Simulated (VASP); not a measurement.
Input of a VASP 6.6.1 run:

POSCAR

```
SnS
1.0
    0.0000000000      2.9654111627      2.9654111627
    2.9654111627      0.0000000000      2.9654111627
    2.9654111627      2.9654111627      0.0000000000
Sn S
1 1
Direct
    0.0000000000      0.0000000000      0.0000000000
    0.5000000000      0.5000000000      0.5000000000
```

The input INCAR.step1:

```
SYSTEM = SnS
PREC = Accurate ; ENCUT = 520
ISMEAR = -1 ; SIGMA = 0.02
LREAL = .FALSE. ; LASPH = .TRUE.
NELM = 100 ; NBANDS = 17
GGA = PE ; ALGO = Normal
EDIFF = 1E-4 ; LWAVE = .TRUE.
LCHARG = .FALSE.
```

Contents of INCAR.step2:

```
SYSTEM = SnS
PREC = Accurate ; ENCUT = 520
EDIFF = 1E-6 ; ISMEAR = -1
SIGMA = 0.02 ; LREAL = .FALSE.
LASPH = .TRUE. ; NELM = 100
ALGO = Normal ; ISIF = 2
LWAVE = .FALSE. ; LCHARG = .TRUE.
METAGGA = R2SCAN ; LMIXTAU = .TRUE.
LELF = .TRUE. ; LVHAR = .TRUE.
NBANDS = 17 ; ISTART = 1
```

KPOINTS

```
Automatic mesh
0
G
  8 8 8
  0 0 0
```

Potentials or basis: VASP PAW PBE potentials, release 64 (Sn_d, S).

Run with:

```console
$ cat potpaw_PBE.64/Sn_d/POTCAR potpaw_PBE.64/S/POTCAR > POTCAR
$ cp INCAR.step1 INCAR
$ mpirun -np 1 vasp_std > vasp.out
$ cp INCAR.step2 INCAR
$ mpirun -np 1 vasp_std > vasp.out
```

(1) What does it give for the band gap on the k mesh?

(2) Estimate the pressure.

Answers

(1) 0.21 eV, direct.

(2) -3.3 GPa.

Caveat: the PAW data sets were made with another functional, which shifts forces and pressure a little; spin-orbit coupling is left out, which moves the levels of the heavy elements.

Timing: the r2SCAN single point behind this (2 atoms in its input) needed 68 s of wall time on one MPI rank of Intel Xeon Platinum 8488C (Sapphire Rapids). The host was shared, so the time is rough.
